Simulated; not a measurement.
Lattice vibrations of ZrSi at Γ at 5.3 GPa

Theory: DFT PBEsol, scalar-relativistic, plane waves, PAW. Plane waves to 420 eV; Γ-centred k mesh 14×14×14; Fermi-Dirac smearing of 0.15 eV. No spin polarisation. Phonons by linear response, acoustic sum rule imposed.

The cell is fixed (symmetry leaves no force on the atoms) and stands under 5.3 GPa:
```
Zr Si
1.0
     3.24140    0.00000    0.00000
     0.00000    3.24140    0.00000
     0.00000    0.00000    3.24140
Zr Si
1 1
Direct
  0.00000 0.00000 0.00000
  0.50000 0.50000 0.50000
```

The cell is the ideal cubic caesium chloride prototype; whether it is the stable structure of this composition wasn't checked. In a metal, frequencies and elastic constants depend on the k mesh and the smearing, soft modes and shear constants most.

Question: Is this structure stable against zone-centre distortions?

Answer: Yes, at Γ: no optical mode is imaginary. Strains and other wave vectors aren't tested by this run.

Question: List the optical modes at Γ (i marks imaginary ones).

Answer:
| frequency (cm⁻¹) | degeneracy |
| --- | --- |
| 262 | 3 |

Cost: 1 run of about 0.9 core-minutes, on Arm Neoverse N1 (shared hosts).